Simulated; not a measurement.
## CaCu2Si2: reading a single point

```
Si Ca Cu
1.0
     0.11739    3.99012    0.06205
     3.98591    0.11739   -0.09208
     2.16560    1.97695   -4.95792
Si Ca Cu
2 1 2
Direct
  0.43280 0.31945 0.26208
  0.62890 0.64393 0.79206
  0.00317 0.04102 0.02674
  0.78239 0.21831 0.52708
  0.23340 0.78631 0.48595
```

The numbers come from plane-wave PAW DFT: PBE, with U_eff = 4.73 eV on Cu d (all-electron-ortho-atomic projectors), collinear spin, 420 eV, 5×5×4 Γ-centred k points, gaussian occupations (width 0.0574 eV). Nothing was relaxed.

The state carries no moments; the state need not be the lowest.

Forces: The largest is on Si1: 4.55 eV/Å, components (4.24, -0.76, 1.47). It makes 155° with the line to a nearest neighbour, Cu5 at 2.02 Å, pointing away from it.
Stress: The pressure is 12.5 GPa (compression positive), so with the atoms held at these fractions the cell would first expand; the forces are large, so a full relaxation may end otherwise. The principal stresses 3.1, 10.0, 24.4 GPa differ, so its shape would change too.
Electronic structure: It is a metal, with about 1.8 states/eV a cell as the mean within 0.25 eV of the Fermi level, mostly Si p (65 %).
Charges: Bader charges in e: Ca +1.30, Si -0.32 to -0.00, Cu -0.56 to -0.41. In the mean Ca gives up most and Cu takes most.

Origin: a strained cell with displaced atoms, so it need not be a known compound. Caveats: the k mesh is coarse if the cell is a metal; atoms or cell far from equilibrium.

Cost: the run behind this (5 atoms in its input) needed 98 s (wall time) on one thread (processor not recorded). The program was a development build.
